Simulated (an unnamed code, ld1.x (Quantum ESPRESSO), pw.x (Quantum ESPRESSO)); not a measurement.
# vanadium: does the TM potential hold in the solid?

- Element: vanadium (V)
- Generator: ld1.x (Quantum ESPRESSO) 7.5
- Type: norm-conserving Troullier–Martins (Kleinman–Bylander form)
- Functional: LDA (PW92)
- Relativity: scalar-relativistic
- Frozen core: [Ar]
- Valence charge: 5
- Reference configuration: 3d3 4s1.75 4p0.25
- Partial waves: 4s (bound): rc 2.30 bohr; 4p (bound): rc 2.90 bohr; 3d (bound): rc 2.00 bohr
- Local potential: all-electron potential smoothed inside 2.05 bohr (lloc = -1)
- Core correction: a·sin(br)/r model core inside 1.95 bohr

Atomic tests: cutoffs needed: 55 Ry and 70 Ry (the cutoffs (Ry, on a coarse ladder) from which the occupation-weighted sum of valence levels, in a spherical-Bessel basis at the reference potential, stays within 10 and 1 mRy of its value at 400 Ry); ghost test: no extra level below or beside the all-electron valence levels (s, p, d, f tested) (spherical-Bessel basis up to 400 Ry, 20 bohr box); configuration tests: 3 of 9 tests not solved or not reliable.

Crystal test: diamond V in pw.x 7.5, no spin, 9³ k-points, Fermi–Dirac smearing 0.01 Ry, cutoffs 85/340 Ry. The reference is all-electron LAPW (unnamed code) with the same functional, mesh and smearing; V0 and B0 come from Birch–Murnaghan fits to the pressures at five volumes. Errors are pseudo minus all-electron; Δ is the rms difference of the E(V) curves that follow from these fits, minima aligned, over ±6 % about the mean V0. Mesh and smearing are coarse, so the numbers serve the comparison and aren't converged zero-temperature values; the lattice is a test structure that the element need not adopt.

```
V (Å³/atom)  P all-electron (GPa)  P pseudo (GPa)
     15.840                  4.35           -0.98
     16.257                  2.01           -2.46
     16.674                 -0.05           -3.82
     17.091                 -1.88           -5.07
     17.508                 -3.51           -6.20
```

All-electron: a0 = 5.108 Å (V0 = 16.66 Å³/atom), B0 = 78.0 GPa.

Pseudopotential: mean pressure error (GPa): -3.89. The pressure does not cross zero within the volumes sampled, so no fit is given. The largest radius (2.90 bohr) exceeds half the bond length (2.09 bohr), so the spheres overlap, which is one possible source of error among others. This is a poor potential for the solid. Atomic configuration tests: 3 of 9 tests not solved or not reliable. The logarithmic derivative shows an extra or strongly shifted pseudo pole above the reference energy (s near 0.01 Ry).

Question: At the middle volume, how do free energy and pressure move when the wave cutoff is lowered (ecutrho kept at four times it)?

Answer:

```tsv
cutoff (Ry)	shift of F (meV/atom)	shift of P (GPa)
38	+3724.8	-135.87
51	+321.0	-22.12
68	+2.9	-0.41
```

The 8 pw.x runs together took about 96 s on one core of a shared server CPU.
